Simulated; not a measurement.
## Two states of NbCrF6

```
Nb Cr F
1.0
     0.06540    5.59770   -0.02703
     5.64851    0.06540   -0.06177
     2.90408    2.85217   -4.19533
Nb Cr F
1 1 6
Direct
  0.01204 0.99635 0.98959
  0.49894 0.50085 0.00360
  0.25199 0.25130 0.99289
  0.25116 0.75775 0.00058
  0.74694 0.75505 0.00837
  0.75883 0.24356 0.00959
  0.22208 0.22319 0.56868
  0.77435 0.79303 0.42654
```

Single point with r2SCAN, with U = 5.48 eV and J = 0.65 eV on Cr d (all-electron-ortho-atomic projectors). Cutoff 500 eV, PAW datasets, 4×4×4 (shifted by 0.5, 0, 0 steps) k mesh, gaussian filling (width 0.0122 eV).

State A: Nb1 down, Cr2 up (collinear spin). State B: Nb1 up, Cr2 up (collinear spin).

Which state is lower, and how do they differ?

State A is lower by 4.0 meV an atom at zero smearing.

```csv
state,free energy (meV/atom),largest moment in a small sphere (μB),net moment (μB/cell),gap on mesh (eV),pressure (GPa),largest force (eV/Å)
A,0.0,3.14,3.00,1.01,12.7,6.01
B,4.0,3.15,5.00,1.10,12.9,6.03
```

Origin: a strained cell with displaced atoms, so it need not be a known compound. Caveats: an odd or shifted mesh can miss the band edges, so this level's true gap may be smaller; atoms or cell far from equilibrium.

Time and hardware: of two timed runs behind this (inputs of 8 atoms), the shorter needed 2.2 min of wall time and the longer 4.1 min, on one thread (processor not recorded). The program was a development build.
